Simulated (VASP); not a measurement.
# BN: NMR shieldings and orbital susceptibility

BN, Cm (no. 8), 8 atoms in the cell. LDA, GIPAW shieldings; PAW potentials N, B (LDA set).

## Input

INCAR:
```
  ALGO = Normal
  EDIFF = 1E-8
  ENCUT = 600
  GGA = CA
  ISMEAR = 0
  KPAR = 4
  LASPH = T
  LCHARG = F
  LCHIMAG = T
  LNMR_SYM_RED = T
  LREAL = F
  LWAVE = F
  NELM = 120
  NLSPLINE = T
  PREC = Accurate
  SIGMA = 0.01
```

KPOINTS:
```
Automatic mesh
0
Gamma
  6 6 4
  0 0 0
```

POSCAR:
```
BN
1.0
    6.5544910000     -1.2559910000      0.0000000000
    6.5544910000      1.2559910000      0.0000000000
   -0.0398360000      0.0000000000      4.3983230000
N B
4 4
Direct
    0.3123020000      0.3123020000      0.3930490000
    0.6468950000      0.6468950000      0.4437980000
    0.5061550000      0.5061550000      0.8431640000
    0.9807680000      0.9807680000      0.3431060000
    0.5315310000      0.5315310000      0.4982820000
    0.8657530000      0.8657530000      0.3805750000
    0.2000110000      0.2000110000      0.4277020000
    0.0000830000      0.0000830000      0.9988240000
```

Commands:
```
cat potpaw_LDA.64/N/POTCAR potpaw_LDA.64/B/POTCAR > POTCAR
mpirun -np 4 vasp_std > vasp.out
```

## Result

- Orbital susceptibility (1e-6 cm³ per mole of cells): -45.7

Absolute shieldings:

| Atoms | Isotropic (ppm) | Span (ppm) |
|---|---|---|
| N1 | 89.3 | 259.9 |
| N2 | 100.3 | 222.8 |
| N3 | 84.5 | 226.8 |
| N4 | 169.7 | 133.2 |
| B1 | 93.0 | 6.6 |
| B2 | 58.2 | 47.9 |
| B3 | 65.5 | 50.9 |
| B4 | 62.0 | 47.6 |

The N sites span 85.2 ppm in isotropic shielding.

The B sites span 34.8 ppm in isotropic shielding.

Two forms of the response, pGv and vGv, give -45.7 and -45.2 x 10^-6 cm³/mol for the orbital susceptibility of the cell.

The shieldings include the G = 0 term, which follows from the susceptibility (pGv form unless LVGVAPPL = T).

VASP 6.6.1 took 1879 s on 4 cores (AMD EPYC 7R43 (Zen 3)), a shared host.
